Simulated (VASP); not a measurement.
Wanted: the native input for a VASP 6.6.1 run.

| Item | Value |
| --- | --- |
| Task | relaxation of cell and atoms |
| Functional | PBE |
| Potentials or basis | VASP PAW PBE potentials, release 64 (Mg, Zn, O) |
| Cutoff | 520 eV |
| k mesh | 12 × 12 × 12 |
| Occupations | gaussian, width 0.03 eV |
| Spin | no spin polarisation |
| Further INCAR settings | ALGO = Normal; EDIFF = 1e-06; IBRION = 2; EDIFFG = -0.01; NSW = 90; ISIF = 3 |

The structure of Mg2ZnO3 lies in POSCAR:

```
Mg2ZnO3
1.0
   -1.5170000000      1.5170000000      6.4280000000
    1.5170000000     -1.5170000000      6.4280000000
    1.5170000000      1.5170000000     -6.4280000000
Mg Zn O
2 1 3
Direct
    0.3343963900      0.3343963900      0.0000000000
    0.6656036100      0.6656036100      0.0000000000
    0.0000000000      0.0000000000      0.0000000000
    0.8315961400      0.8315961400      0.0000000000
    0.1684038600      0.1684038600      0.0000000000
    0.5000000000      0.5000000000      0.0000000000
```

The cell was built by a generator and needn't be a form met in nature.

One way to write it, as run:

INCAR

```
PREC = Accurate
ENCUT = 520
EDIFF = 1E-6
ISMEAR = 0
SIGMA = 0.03
LREAL = F
LASPH = T
NELM = 120
ALGO = Normal
ISIF = 3
LWAVE = F
LCHARG = F
GGA = PE
IBRION = 2
NSW = 90
EDIFFG = -0.01
KPAR = 4
```

KPOINTS

```
regular mesh
0
Gamma
  12 12 12
```

Potentials or basis: VASP PAW PBE potentials, release 64 (Mg, Zn, O).

Run with:

```sh
$ cat potpaw_PBE.64/Mg/POTCAR potpaw_PBE.64/Zn/POTCAR potpaw_PBE.64/O/POTCAR > POTCAR
$ mpirun -np 4 vasp_std > vasp.out
```

Results of the run:

| Quantity | Value |
| --- | --- |
| Relaxed volume | 9.80 Å³/atom |
| Relaxed cell | a = 6.759 Å, b = 6.759 Å, c = 6.759 Å, α = 154.10°, β = 154.10°, γ = 36.95° |
| Space group after relaxing (to 0.05 Å) | I4/mmm (No. 139) |
| Energy gained by relaxing | 0.2 meV/atom |
| Ionic steps | 4 |
| Pressure after relaxing | 0.0 GPa |
| Largest force after relaxing | 0.005 eV/Å |
| Band gap on the k mesh | 2.23 eV, indirect (least direct gap 3.11 eV) |

Wall time 4.2 min on 4 MPI ranks on Intel(R) Xeon(R) Platinum 8488C (Sapphire Rapids), on a shared host, peak memory 0.51 GiB a rank.
